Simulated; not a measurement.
**Electrostatic potentials at the Ti nuclei in Ti₅Si₃ at a changed volume**

Cell: an entry of the Crystallography Open Database (COD), relaxed with PBE at fixed cell and then changed (volume scaled by 1.06, ions relaxed).

Space group P6_3/mcm (No. 193); a = 7.6114, c = 5.2632 Å, γ = 120.00°.

| site | Wyckoff | site symmetry | x | y | z |
| --- | --- | --- | --- | --- | --- |
| Ti1 | 4d | 3.2 | 0.3333 | 0.6667 | 0.0000 |
| Ti5 | 6g | m2m | 0.2543 | 0.0000 | 0.2500 |
| Si | 6g | m2m | 0.6099 | 0.0000 | 0.2500 |

One atom of each set is listed.

Level of theory: DFT, PBE, plane waves and PAW, scalar-relativistic, 420 eV cutoff, Γ-centred 6×6×7 k-points, Fermi–Dirac smearing 0.05 eV.

The potential at a nucleus is that of all electrons and the other nuclei. A higher potential binds the core electrons more strongly, so differences between sites of one element are the initial-state part of core-level shifts.

(1) Rank the Ti sites by the potential at the nucleus, lowest first, and give each against the lowest.
A. Ti5: 5 Si at 2.61–2.83 Å, 10 Ti at 3.17–3.35 Å
B. Ti1: 8 Ti at 2.63–3.17 Å, 6 Si at 2.69 Å

Results:

(1) B (0.00 V), A (0.71 V).

At this changed cell the PBE pressure is -8 GPa.

Timing: the run behind this (16 atoms in its input) needed 14 s of wall time on 4 threads of AMD EPYC 9R45 (Zen 5), with a peak memory of 1.3 GiB. Command: `dft run input.yaml --threads 4 --pin off --max-ram 8192MiB --backend cpu --events-out ev --progress --plain --runs-dir out`. The host was shared, so the time is rough. The program was a development build.
